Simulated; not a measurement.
## What DFT gives for BaZnBi

```
CELL_PARAMETERS angstrom
4.89831 0.00016 -0.00057
-2.44902 4.23974 0.00110
-0.00115 0.00190 9.91404
ATOMIC_POSITIONS crystal
Zn 0.33264 0.65878 0.75114
Zn 0.65833 0.33885 0.25118
Bi 0.33821 0.67865 0.24524
Bi 0.66695 0.33626 0.75319
Ba 0.00648 0.00466 0.99814
Ba 0.00552 0.01712 0.49858
```

The numbers come from plane-wave PAW DFT: PBE, no spin polarisation, 420 eV, 4×4×2 Γ-centred k points, fermi-dirac occupations (width 0.1 eV). Nothing was relaxed.

(1) What is the formation energy?

(2) What do density and ELF say about some of the short contacts?

(3) Which atom feels the largest force, and which way?

(4) Is there a gap?

(5) What does the stress say?

Origin: a cell with some sites substituted, so it need not be a known compound. Caveats: many states at the Fermi level without spin polarisation, so a magnetic state may lie lower; the k mesh is coarse if the cell is a metal.

Results:

(1) -0.54 eV an atom against the elements' usual phases (free molecules for gases, crystals otherwise, with no correction for O₂ or N₂), so it is bound against them; other compounds may still compete. Relaxing would lower it.

(2) Zn–Bi at 2.79 Å: least valence density 0.29 e/Å³ and ELF 0.37 there. Ba–Zn at 3.70 Å: least valence density 0.07 e/Å³ and ELF 0.09 there. Ba–Bi at 3.71 Å: least valence density 0.09 e/Å³ and ELF 0.11 there. These are pseudo-fields; inside the PAW spheres they differ from the all-electron ones.

(3) The largest is on Zn1 (and as large on other atoms): 0.18 eV/Å, components (-0.08, 0.16, 0.00). It makes 145° with the line to a nearest neighbour, Bi4 at 2.79 Å, pointing away from it.

(4) It is a metal, with about 5.6 states/eV a cell as the mean within 0.25 eV of the Fermi level.

(5) The pressure is -0.2 GPa (compression positive), so with the atoms held at these fractions the cell is close to zero pressure. The principal stresses -0.8, -0.2, 0.3 GPa differ, so its shape would change too.

Run time: the run behind this (6 atoms in its input) took 21 s of wall time on 2 threads (processor not recorded). The command was `dft run input.yaml --threads 2 --pin off --max-ram 2560MiB --backend cpu --events-out ev --progress --plain --runs-dir out`. The program was a development build.
